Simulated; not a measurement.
An input:

```yaml
crystal:
  lattice:
    - [-2.5509195989, 2.3596092127, 1.4108227637]
    - [2.3596092127, -2.5509195989, 1.4108227637]
    - [3.0077229253, 3.0077229253, -1.7612080863]
  atoms:
    - { symbol: Ga, position: [0.9892656099, 0.0107343901, 0.0] }
    - { symbol: Ga, position: [0.7607343901, 0.2392656099, 0.5] }
hamiltonian:
  xc: revpbe
  pseudopotentials:
    kind: paw
    paw:
      Ga: "pseudopotentials/Ga.paw"
basis:
  ecutwfc: 420
  fft_grid_basis: typed
kpoints:
  mp_grid: { grid: [15, 15, 9], shift: [0, 0, 0] }
magnetization:
  spin_polarized: false
scf:
  occupations: { method: fermi_dirac, width: 0.1 }
  lower_state_search: "off"
output:
  stress: true
  write_density: true
  write_potential: true
  elf: true
  volumetric_format: npy
```

and its output:

```
Engine: dft, x86_64-unknown-linux-gnu
Pseudopotentials: kind: paw
Pseudopotential: Ga, paw, valence charge 13, recommended cutoff 420 eV (normal) 
Functional definition: revPBE
  parameter kappa = 1.245
  parameter beta = 0.06672455060314922
  exchange = pbe_x(kappa = kappa, mu = beta*pi^2/3)
  correlation = pbe_c(beta = beta)
Crystal: 2 atoms, lattice volume = 40.020 Å³
Basis set: ecut = 420 eV, 773 PW (Γ)
Bands: 17, of which v1, the nominal top of the filled ones, is band 13 counted from 1 (12 counted from 0)
Symmetry: 4 space group operations
Space group: C2/c (ITA 15), of the structure as read, at distance tolerance 3.4e-5 Å
k-points: 544 of 2025
Non-local potential: Ga, projectors of the file, l = 0: 2, l = 1: 2, l = 2: 3, l = 3: 1
PAW form: soft (Blöchl's): semilocal exchange-correlation on the pseudo side does not see the compensation charge
PAW frozen core: Ga, regenerated for the run's functional, and the local potential with it (the file was generated under x = pbe(κ = 0.804, μ = 0.2195149727645171), c = pbe(β = 0.06672455060314922))
PAW one-centre angular grid: Ga, 590 points (default); XC on 64 Gauss nodes
Initial density: superposition of atomic densities (neutral atoms: chi_scale 0, normalization atom), corrected by the library's trained network
Initial wavefunctions: pseudopotential atomic-orbital guess
Functional: x = revpbe(κ = 1.245, μ = 0.2195149727645171), c = pbe(β = 0.06672455060314922)
SCF iter   1: F=—  HF=-7573.940601 eV  |F-HF|=—  |Δ(HF+E_count)|=         —  Δρ=2.75e-3  dr2=1.17e-3  ethr=1.77e-3  ⟨swp⟩=5.0  Hψ=40733  notcnv=0
SCF iter   2: F=—  HF=-7573.939725 eV  |F-HF|=—  |Δ(HF+E_count)|=   8.76e-4  Δρ=9.90e-4  dr2=3.23e-4  ethr=4.49e-6  ⟨swp⟩=2.0  Hψ=19904  notcnv=0
SCF iter   3: F=—  HF=-7573.939718 eV  |F-HF|=—  |Δ(HF+E_count)|=   6.94e-6  Δρ=7.28e-4  dr2=1.52e-4  ethr=1.24e-6  ⟨swp⟩=2.1  Hψ=15861  notcnv=0
SCF iter   4: F=—  HF=-7573.939734 eV  |F-HF|=—  |Δ(HF+E_count)|=   1.60e-5  Δρ=1.14e-4  dr2=6.70e-6  ethr=5.86e-7  ⟨swp⟩=1.7  Hψ=9832  notcnv=0
SCF iter   5: F=—  HF=-7573.939734 eV  |F-HF|=—  |Δ(HF+E_count)|=   2.36e-7  Δρ=2.93e-5  dr2=3.05e-7  ethr=2.58e-8  ⟨swp⟩=3.0  Hψ=16615  notcnv=0
SCF iter   6: F=-7573.939734 eV  HF=-7573.939734 eV  |F-HF|=2.38e-8  |Δ(HF+E_count)|=   1.33e-7  Δρ=1.09e-5  dr2=3.21e-8  ethr=3.85e-10  ⟨swp⟩=8.7  Hψ=66984  notcnv=0
SCF 1 converged in 6 iterations: F = -7573.939734 eV  dr2 = 3.21e-8
SCF converged after 6 iterations
Free energy (F): -7573.939734 eV
Harris-Foulkes:  -7573.939734 eV  (|F-HF|=2.38e-8)
Internal energy: -7573.913427 eV  (E = F + TS)
E sigma→0 (E₀):  -7573.926580 eV
Entropy (-TS):   -0.026307 eV (-13.154 meV/atom)
Fermi energy:    8.955207 eV
--- Per-component energies (eV) ---
  E_band       = -88.795081
  E_kinetic    = 228.332819
  E_local      = -3691.692640  (includes V_loc(G=0)·N_el)
  E_nonlocal   = 844.129906
  E_hartree    = 1727.834573
  E_xc         = -138.279148
  E_vxc        = -115.265148  (∫ρ·V_xc dr)
  E_paw        = -3979.070170  (= ΣΔE_a)
  E_vpaw       = -809.959792  (= ΣTr[D̂ρ^β])
  E_aug_tail   = -0.000216  (compensation charges beyond the density's cutoff)
  E_ewald      = -2564.989812
  E_core_change = -0.178738  (= ΣΔE_core)
  E_smearing   = -0.026307  (= −TS)
  E_closure    = 0.000000  (closes the sum)
  Σ components = -7573.939734   (vs F -7573.939734, Δ=0.00e0)
--- Stress (GPa, compression-positive) ---
        0.299782       0.232791      -0.047264
        0.232791       0.299782      -0.047264
       -0.047264      -0.047264      -0.145431
  P = ⅓ Tr σ = 0.1514 GPa (1.514 kbar)
--- Band table (eV; the first three rows and the last of 544) ---
  k-point 0: bands = ["-6.0605", "-6.0106", "-6.0002", "-5.9957", "-5.7744", "-5.7661", "-5.7628", "-5.7192", "-5.7050", "-5.6057", "-1.6583", "7.3122", "7.4088", "10.2162", "13.8965", "18.4541", "19.1211"]
  k-point 1: bands = ["-6.0590", "-6.0022", "-5.9985", "-5.9890", "-5.7861", "-5.7811", "-5.7461", "-5.7116", "-5.7105", "-5.6143", "-1.5456", "5.5474", "9.2529", "10.3444", "14.1216", "17.5564", "18.4745"]
  k-point 2: bands = ["-6.0527", "-6.0076", "-5.9773", "-5.9589", "-5.8103", "-5.7911", "-5.7393", "-5.7270", "-5.6939", "-5.6357", "-1.2063", "3.8939", "10.7257", "11.0409", "14.8650", "16.1462", "17.2389"]
  k-point 543: bands = ["-6.0238", "-6.0054", "-5.9267", "-5.9199", "-5.7764", "-5.7714", "-5.7694", "-5.7646", "-5.7247", "-5.7175", "2.6489", "3.1491", "4.9706", "5.4763", "17.6256", "18.1829", "19.8228"]
```

Timing: the revPBE equation of state behind this (2 atoms in its input) took 7.9 s of wall time on 2 threads of Intel Xeon 6975P-C (Granite Rapids). The host was shared, and the program was a development build.
